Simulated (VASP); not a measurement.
# MgSe in VASP: relaxation of the atoms with PBE

Aim: the relaxation of the atoms of MgSe with PBE.

Program: VASP 6.6.1. These are calculated values, not measurements. Logs are shortened: lines on timing, memory, paths and dates and some standing lists are left out, and cuts for length are marked.

## 1. The structure

The cell holds a slab with vacuum, 4 atoms: a = 3.892 Å, b = 3.892 Å, c = 16.752 Å, α = 90.00°, β = 90.00°, γ = 90.00°.

The cell was built by a generator and needn't be a form met in nature.

## 2. Relaxation of the atoms, PBE

Input file INCAR:

```
PREC     = Accurate       # precision mode
ENCUT    = 520            # plane-wave cutoff, eV
EDIFF    = 1E-6           # SCF threshold, eV
ISMEAR   = 0              # smearing method
SIGMA    = 0.03           # smearing width, eV
LREAL    = F              # projectors in reciprocal space
LASPH    = T              # aspherical terms in the spheres
NELM     = 120            # most SCF steps
ALGO     = Fast           # electronic algorithm
ISIF     = 2              # what is computed and relaxed
LWAVE    = F              # write WAVECAR
LCHARG   = F              # write CHGCAR
LDIPOL   = T            
IDIPOL   = 3            
DIPOL    = 0.5 0.5 0.500
GGA      = PE             # functional
IBRION   = 2              # ionic algorithm
NSW      = 90             # ionic steps
EDIFFG   = -0.01          # ionic threshold
KPAR     = 2
```

Input file KPOINTS:

```
Automatic mesh
0
Gamma
  7 7 1
```

Input file POSCAR:

```
MgSe
1.0
    3.8921703300      0.0000000000      0.0000000000
    0.0000000000      3.8921703300      0.0000000000
    0.0000000000      0.0000000000     16.7521800000
Mg Se
2 2
Direct
    0.0000000000      0.0000000000      0.4178560600
    0.5000000000      0.5000000000      0.5821439400
    0.5000000000      0.5000000000      0.4178560600
    0.0000000000      0.0000000000      0.5821439400
```

Potentials or basis: VASP PAW PBE potentials, release 64 (Mg, Se).

The run is started by

```console
> cat potpaw_PBE.64/Mg/POTCAR potpaw_PBE.64/Se/POTCAR > POTCAR
> mpirun -np 2 vasp_std > vasp.out
```

OUTCAR:

```text
PREC = Accurate
   ENCUT = 520
   EDIFF = 1E-6
   ISMEAR = 0
   LREAL = F
   LASPH = T
   NELM = 120
   ISIF = 2
   GGA = PE
   IBRION = 2
   NSW = 90
   EDIFFG = -0.01

 ion  position               nearest neighbor table
   1  0.000  0.000  0.418-   3 2.75   3 2.75   3 2.75   3 2.75   4 2.75
   2  0.500  0.500  0.582-   4 2.75   4 2.75   4 2.75   4 2.75   3 2.75
   3  0.500  0.500  0.418-   1 2.75   1 2.75   1 2.75   1 2.75   2 2.75
   4  0.000  0.000  0.582-   2 2.75   2 2.75   2 2.75   2 2.75   1 2.75

  LATTYP: Found a simple tetragonal cell.
 ALAT       =     3.8921703300
 C/A-ratio  =     4.3040716566

  Lattice vectors:

 A1 = (   3.8921703300,   0.0000000000,   0.0000000000)
 A2 = (   0.0000000000,   3.8921703300,   0.0000000000)
 A3 = (   0.0000000000,   0.0000000000,  16.7521800000)

Analysis of symmetry for initial positions (statically):
=====================================================================
 Subroutine PRICEL returns:
 Original cell was already a primitive cell.

 Routine SETGRP: Setting up the symmetry group for a
 simple tetragonal supercell.

 Subroutine GETGRP returns: Found 16 space group operations
 (whereof  8 operations were pure point group operations)
 out of a pool of 16 trial point group operations.

The static configuration has the point symmetry C_4v.
 The point group associated with its full space group is D_4h.

Analysis of symmetry for dynamics (positions and initial velocities):
=====================================================================
 Subroutine PRICEL returns:
 Original cell was already a primitive cell.

 Routine SETGRP: Setting up the symmetry group for a
 simple tetragonal supercell.

 Subroutine GETGRP returns: Found 16 space group operations
 (whereof  8 operations were pure point group operations)
 out of a pool of 16 trial point group operations.

The dynamic configuration has the point symmetry C_4v.
 The point group associated with its full space group is D_4h.

 Subroutine INISYM returns: Found 16 space group operations
 (whereof  8 operations are pure point group operations),
 and found     1 'primitive' translations

----------------------------------------------------------------------------------------

                                     Primitive cell

  volume of cell :     253.7786

  direct lattice vectors                    reciprocal lattice vectors
     3.892170330  0.000000000  0.000000000     0.256926063  0.000000000  0.000000000
     0.000000000  3.892170330  0.000000000     0.000000000  0.256926063  0.000000000
     0.000000000  0.000000000 16.752180000     0.000000000  0.000000000  0.059693723

  length of vectors
     3.892170330  3.892170330 16.752180000     0.256926063  0.256926063  0.059693723

  position of ions in fractional coordinates (direct lattice)
     0.000000000  0.000000000  0.417856060
     0.500000000  0.500000000  0.582143940
     0.500000000  0.500000000  0.417856060
     0.000000000  0.000000000  0.582143940

  ion indices of the primitive-cell ions
   primitive index   ion index
                 1           1
                 2           2
                 3           3
                 4           4

----------------------------------------------------------------------------------------

 KPOINTS: Automatic mesh

Automatic generation of k-mesh.
 Grid dimensions read from file:
 generate k-points for:    7    7    1

 Generating k-lattice:

  Cartesian coordinates                     Fractional coordinates (reciprocal lattice)
     0.036703723  0.000000000  0.000000000     0.142857143  0.000000000  0.000000000
     0.000000000  0.036703723  0.000000000     0.000000000  0.142857143  0.000000000
[... 32 lines left out ...]
   NGXF,Y,Z  is equivalent  to a cutoff of  25.63, 25.63, 25.01 a.u.
 SYSTEM =  unknown system
   PREC   = accura    normal or accurate (medium, high low for compatibility)
   ISTART =      0    job   : 0-new  1-cont  2-samecut
   ICHARG =      2    charge: 1-file 2-atom 10-const
   ISPIN  =      1    spin polarized calculation?
   LNONCOLLINEAR =      F non collinear calculations
   LSORBIT =      F    spin-orbit coupling
   LASPH  =      T    aspherical Exc in radial PAW
   ENCUT  =  520.0 eV  38.22 Ry    6.18 a.u.   7.24  7.24 31.15*2*pi/ulx,y,z
   NELM   =    120;   NELMIN=  2; NELMDL= -5     # of ELM steps
   EDIFF  = 0.1E-05   stopping-criterion for ELM
   LREAL  =      F    real-space projection
   EDIFFG = -.1E-01   stopping-criterion for IOM
   NSW    =     90    number of steps for IOM
   IBRION =      2    ionic relax: 0-MD 1-quasi-New 2-CG
   NFREE  =      1    steps in history (QN), initial steepest desc. (CG)
   ISIF   =      2    stress and relaxation
   ISYM   =      2    0-nonsym 1-usesym 2-fastsym
   POTIM  = 0.5000    time-step for ionic-motion
   TEBEG  =    0.0;   TEEND  =   0.0 temperature during run
   PSTRESS=    0.0 pullay stress
   NELECT =      16.0000    total number of electrons
   NUPDOWN=      -1.0000    fix difference up-down
   EMIN   =  10.00;   EMAX   =-10.00  energy-range for DOS
   EFERMI =   0.00;   METHOD = LEGACY
   ISMEAR =     0;   SIGMA  =   0.03  broadening in eV -4-tet -1-fermi 0-gaus
   EFERMI_NEDOS =   21; number of points for ismear=-14 and -15
   IALGO  =     68    algorithm
   IMIX   =      4    mixing-type and parameters
     AMIX     =   0.40;   BMIX     =  1.00
     AMIX_MAG =   1.60;   BMIX_MAG =  1.00
  volume/ion in A,a.u.               =      63.44       428.15
  Fermi-wavevector in a.u.,A,eV,Ry     =   0.651573  1.231295  5.776320  0.424548
  Thomas-Fermi vector in A             =   1.721216
   LORBIT       =      0    0 simple, 1 ext, 2 COOP (PROOUT), +10 PAW based schemes
   GGA     = PE    functional components
   LHFCALC =     F    Hartree Fock is set to
   AEXX    =    0.0000 exact exchange contribution
   IVDW    =     0    specifies the selected vdW correction
   LEPSILON=     F    determine dielectric tensor
   LRPA    =     F    only Hartree local field effects (RPA)
 conjugate gradient relaxation of ions
 non-spin polarized calculation
 RMM-DIIS sequential band-by-band and
 Gauss-broadening in eV      SIGMA  =   0.03
  energy-cutoff  :      520.00
  volume of cell :      253.78
 maximum number of plane-waves:      6858
 NGX is ok and might be reduce to    30
   NGX = 15   NGY = 15   NGZ = 63

--------------------------------------- Ionic step        1  -------------------------------------------

 number of electron      16.0000003 magnetization

 Free energy of the ion-electron system (eV)
  ---------------------------------------------------
  ext. energy  EPLUGINS =         0.00000000
  ---------------------------------------------------
  free energy    TOTEN  =       -14.23310047 eV

  energy without entropy =      -14.23310047  energy(sigma->0) =      -14.23310047

------------------------ aborting loop because EDIFF is reached ----------------------------------------

  FORCE on cell =-STRESS in cart. coord.  units (eV):
  Direction    XX          YY          ZZ          XY          YZ          ZX
  --------------------------------------------------------------------------------------
  -------------------------------------------------------------------------------------
  Total       -2.4389826     -2.4389826     -0.5615571      0.0000000      0.0000000      0.0000000
  in kB      -15.3979986    -15.3979986     -3.5452718      0.0000000      0.0000000      0.0000000
  external PRESSURE =     -11.4470896 kB  Pullay stress =       0.0000000 kB
[... 215 lines left out ...]
--------------------------------------- Ionic step        7  -------------------------------------------

 number of electron      16.0000001 magnetization

 dipolmoment           0.000000      0.000000     -0.000000 electrons x Angstroem

------------------------ aborting loop because EDIFF is reached ----------------------------------------

  FORCE on cell =-STRESS in cart. coord.  units (eV):
  Direction    XX          YY          ZZ          XY          YZ          ZX
  --------------------------------------------------------------------------------------
  -------------------------------------------------------------------------------------
  Total       -2.5699000     -2.5699000     -0.1647489      0.0000000      0.0000000      0.0000000
  in kB      -16.2245182    -16.2245182     -1.0401073      0.0000000      0.0000000      0.0000000
  external PRESSURE =     -11.1630479 kB  Pullay stress =       0.0000000 kB
[... 25 lines left out ...]
--------------------------------------- Ionic step        8  -------------------------------------------

 number of electron      16.0000000 magnetization

 dipolmoment           0.000000      0.000000      0.000000 electrons x Angstroem

 Free energy of the ion-electron system (eV)
  ---------------------------------------------------
  ext. energy  EPLUGINS =         0.00000000
  ---------------------------------------------------
  free energy    TOTEN  =       -14.49455645 eV

  energy without entropy =      -14.49455645  energy(sigma->0) =      -14.49455645

 E-fermi :  -2.6826     XC(G=0):  -3.8626

 val. band max:       -2.8238976426   @ k =   0.2857   0.0000   0.0000
 cond. band min:      -0.4785694563   @ k =   0.0000   0.0000   0.0000
 fundamental gap:      2.3453281864
 Fermi energy:        -2.6825647865

 k-point     1 :       0.0000    0.0000    0.0000
  band No.  band energies     occupation
      1     -14.7832      2.00000
      2     -14.2098      2.00000
      3      -5.6927      2.00000
      4      -3.6843      2.00000
      5      -3.6843      2.00000
      6      -3.6535      2.00000
      7      -2.9484      2.00000
      8      -2.9484      2.00000
      9      -0.4786      0.00000
     10       0.0813      0.00000
     11       2.0129      0.00000
     12       2.2179      0.00000
[... 123 lines left out ...]
      1     -13.8099      2.00000
      2     -13.7722      2.00000
      3      -6.0079      2.00000
      4      -5.9388      2.00000
      5      -5.0904      2.00000
      6      -4.8548      2.00000
      7      -3.9527      2.00000
      8      -3.7643      2.00000
      9      -0.2760      0.00000
     10      -0.1151      0.00000
     11       2.3292      0.00000
     12       2.4350      0.00000

------------------------ aborting loop because EDIFF is reached ----------------------------------------

 vacuum level on the upper side and lower side of the slab       (xc-potential included)        -0.013        -0.013

  FORCE on cell =-STRESS in cart. coord.  units (eV):
  Direction    XX          YY          ZZ          XY          YZ          ZX
  --------------------------------------------------------------------------------------
  -------------------------------------------------------------------------------------
  Total       -2.5380851     -2.5380851     -0.0117109      0.0000000      0.0000000      0.0000000
  in kB      -16.0236610    -16.0236610     -0.0739341      0.0000000      0.0000000      0.0000000
  external PRESSURE =     -10.7070854 kB  Pullay stress =       0.0000000 kB
[... 19 lines left out ...]
  FREE ENERGIE OF THE ION-ELECTRON SYSTEM (eV)
  ---------------------------------------------------
  free  energy   TOTEN  =       -14.4945564517 eV

  energy  without entropy=      -14.4945564517  energy(sigma->0) =      -14.49455645

 reached required accuracy - stopping structural energy minimisation

 vacuum level on the upper side and lower side of the slab         2.772         2.772
```

It took 2.4 min on 2 MPI ranks of Intel Xeon Platinum 8488C (Sapphire Rapids), shared host; peak memory 0.34 GiB.

Results:

```
Free energy                  : -14.4946 eV
Energy gained by relaxing    : 65.4 meV/atom
Ionic steps                  : 8
Largest force after relaxing : 0.005 eV/Å
Band gap on the k mesh       : 2.35 eV, indirect (least direct gap 2.47 eV)
```

Forces on the atoms (eV/Å):
```
Mg   0.000  0.000 -0.004
Mg   0.000  0.000  0.004
Se   0.000  0.000  0.005
Se   0.000  0.000 -0.005
```

The path:
| step | energy change (eV) | largest force (eV/Å) | pressure (GPa) |
| --- | --- | --- | --- |
| 1 | 0.0000 | 0.6660 | -1.14 |
| 2 | -0.0595 | 0.6024 | -1.14 |
| 3 | -0.1929 | 0.3974 | -1.15 |
| 4 | -0.2360 | 0.2800 | -1.29 |
| 5 | -0.2582 | 0.0973 | -1.22 |
| 6 | -0.2584 | 0.1110 | -1.22 |
| 7 | -0.2612 | 0.0375 | -1.12 |
| 8 | -0.2615 | 0.0051 | -1.07 |

Final structure:
```yaml
crystal:
  lattice:
    - [3.89217, 0.00000, 0.00000]
    - [0.00000, 3.89217, 0.00000]
    - [0.00000, 0.00000, 16.75218]
  atoms:
    - { symbol: Mg, position: [0.00000, 0.00000, 0.43382] }
    - { symbol: Mg, position: [0.50000, 0.50000, 0.56618] }
    - { symbol: Se, position: [0.50000, 0.50000, 0.40839] }
    - { symbol: Se, position: [0.00000, 0.00000, 0.59161] }
```

A hybrid or GW would open this gap; PBE tends to underestimate it.
